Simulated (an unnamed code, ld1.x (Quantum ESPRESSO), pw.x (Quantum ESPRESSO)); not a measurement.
## Cr: does the PAW potential hold in the solid?

```
Element                 : chromium (Cr)
Generator               : ld1.x (Quantum ESPRESSO) 7.5
Type                    : PAW
Functional              : PBEsol
Relativity              : scalar-relativistic
Frozen core             : [Ar]
Valence charge          : 6
Reference configuration : 3d5 4s1 4p0
Partial waves           : 4s (bound): rcut 2.10, rcutus 2.85 bohr; 4s channel at 0.6 Ry: rcut 2.10, rcutus 2.85 bohr; 4p (bound, empty): rcut 3.40, rcutus 4.25 bohr; 4p channel at 4.25 Ry: rcut 3.40, rcutus 4.25 bohr; 3d (bound): rcut 1.70, rcutus 2.15 bohr; 3d channel at 1.2 Ry: rcut 1.70, rcutus 2.15 bohr; 4f channel at 0.3 Ry: rcut 3.30, rcutus 4.15 bohr; 4f channel at 1.2 Ry: rcut 3.30, rcutus 4.15 bohr
Local potential         : all-electron potential smoothed inside 4.00 bohr (lloc = -1)
Core correction         : none
Augmentation charge     : BG, radius 1.35 bohr
```

Atomic tests: configuration tests: test run stopped at test 7 of 7 (negative rho), 3 before it not solved; lowest eigenvalue of the overlap operator: -0.03 (s channel); it is negative, so in a basis up to 400 Ry S is not positive definite.

Crystal test: bcc Cr in pw.x 7.5, no spin, 16³ k-points, Fermi–Dirac smearing 0.01 Ry, cutoffs 45/360 Ry. The lattice is a test structure that the element need not adopt, and mesh and smearing are coarse. Spin polarisation and strong correlation are left out, which matters for this element.

pw.x input:

```
&control
  calculation='scf', prefix='x', pseudo_dir='./', outdir='./tmp', tstress=.true., disk_io='none'
/
&system
  ibrav=0, nat=1, ntyp=1, ecutwfc=45, ecutrho=360, nbnd=10,
  occupations='smearing', smearing='fd', degauss=0.01
/
&electrons
  conv_thr=1e-09, mixing_beta=0.4, electron_maxstep=70
/
ATOMIC_SPECIES
Cr 1.0 Cr.UPF
CELL_PARAMETERS angstrom
  -1.40849428 1.40849428 1.40849428
  1.40849428 -1.40849428 1.40849428
  1.40849428 1.40849428 -1.40849428
ATOMIC_POSITIONS crystal
Cr 0.0000 0.0000 0.0000
K_POINTS automatic
16 16 16 0 0 0
```

```bash
pw.x < Cr.scf.in > Cr.scf.out
```

Problem. How does the run end?

Solution. Failed (cdiaghg: S matrix not positive definite). The atomic test gives a lowest overlap eigenvalue of -0.03 in the s channel. The largest radius (4.25 bohr) exceeds half the bond length (2.31 bohr), so the spheres overlap, which is one possible source of error among others. The ghost test of this file was not conclusive. Its overlap operator is not positive definite. Atomic configuration tests: test run stopped at test 7 of 7 (negative rho), 3 before it not solved. The log shows:

```
Message from routine setup:
     using ibrav=0 with symmetry is DISCOURAGED, use correct ibrav instead
     lattice parameter (alat)  =       4.6101  a.u.
     unit-cell volume          =      75.4261 (a.u.)^3
     number of electrons       =         6.00
     number of Kohn-Sham states=           10
     kinetic-energy cutoff     =      45.0000  Ry
     charge density cutoff     =     360.0000  Ry
     scf convergence threshold =      1.0E-09
     Exchange-correlation= SLA  PW   PSX  PSC
     number of k points=   145  Fermi-Dirac smearing, width (Ry)=  0.0100
     iteration #  1     ecut=    45.00 Ry     beta= 0.40
     Error in routine cdiaghg (31):
     S matrix not positive definite
```
